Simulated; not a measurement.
**Two states of NaCrO2**

```
Cr Na O
1.0
     0.00000    5.17999    0.00000
    -1.49534    0.86333    5.44713
     1.49534    0.86333    5.44713
Cr Na O
2 2 4
Cartesian
  0.0000 1.7267 2.7236
  0.0000 5.1800 8.1707
  0.0000 0.0000 0.0000
  0.0000 3.4533 5.4471
  0.0000 3.4533 9.2873
  0.0000 5.1800 3.8402
  0.0000 1.7267 7.0540
  0.0000 3.4533 1.6069
```

The numbers come from plane-wave PAW DFT: r2SCAN, with U_eff = 4.92 eV on Cr d, V = 0.96 eV between Cr d and O p within 2.468 Å (all-electron-ortho-atomic projectors), 500 eV, 4×6×6 Γ-centred k points, fermi-dirac occupations (width 0.1 eV). Nothing was relaxed.

State A: Cr1 up, Cr2 down (collinear spin). State B: Cr1 up, Cr2 up (collinear spin).

Task: Compare the two self-consistent states.

Result: State A is lower by 1.8 meV an atom at zero smearing.

```json
{"state": "A", "free energy (meV/atom)": "0.0", "largest moment in a small sphere (μB)": "2.55", "net moment (μB/cell)": "0.00", "gap on mesh (eV)": "4.68", "pressure (GPa)": "-5.3", "largest force (eV/Å)": "0.79"}
{"state": "B", "free energy (meV/atom)": "1.8", "largest moment in a small sphere (μB)": "2.57", "net moment (μB/cell)": "6.00", "gap on mesh (eV)": "4.27", "pressure (GPa)": "-4.9", "largest force (eV/Å)": "0.87"}
```

Origin: a known structure type with other elements, at an estimated volume, so it need not be a known compound.

Of two timed runs behind this (inputs of 8 atoms), the shorter needed 94 s of wall time and the longer 1.8 min, on one thread (processor not recorded). The program was a development build.
